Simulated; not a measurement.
**Formation energy of antifluorite-structured Na2Te**

Computed with an electronic-structure code (plane waves, PAW, 420 eV cutoff): PBEsol, scalar-relativistic, no spin polarisation, Γ-centred 8×8×8 mesh, 0.05 eV Gaussian smearing; PAW files: the program's generated set soft_2.

The start was a prototype's sites filled with these elements; the Crystallography Open Database holds the compound in this structure.

Symmetry: Fm-3m, No. 225, cubic system. The conventional cell has a = 7.250 Å, b = 7.250 Å, c = 7.250 Å, α = 90.00°, β = 90.00°, γ = 90.00°. Na (site symmetry -43m) is surrounded by 4 Te at 3.14 Å. Around Te (site symmetry m-3m) lie 8 Na at 3.14 Å. (Neighbours are counted to 15 % beyond the shortest distance.)

The elements were computed in their standard states with the same datasets, cutoff and functional. Total energies depend on the potentials used, so only differences within one code and one set of settings carry meaning.

Energy of the relaxed cell (3 atoms, smearing extrapolated to zero): -9855.961 eV. Elements, in eV/atom: Na -1475.868, Te -6901.513.

**Question.** What is the formation energy?

**Answer.** [-9855.961 − (2 × -1475.868 + 1 × -6901.513)] / 3 = -0.90 eV/atom, or -87 kJ per mole of atoms.

The value is for 0 K, without zero-point energy. A negative value shows stability against the elements alone, not against other compounds or structures.

Formal charges Na⁺, Te²⁻ balance and leave closed shells on every ion, so a band insulator is expected, and the gap is 2.02 eV.

Kohn–Sham gaps of semilocal functionals lie under measured ones, often by a third or more. Scalar-relativistic only: spin–orbit splittings of the heavy atoms' levels are missing.

Time and hardware: the PBEsol single point behind this (3 atoms in its input) took 1.5 s of wall time on 4 threads (processor not recorded). The program was a development build.
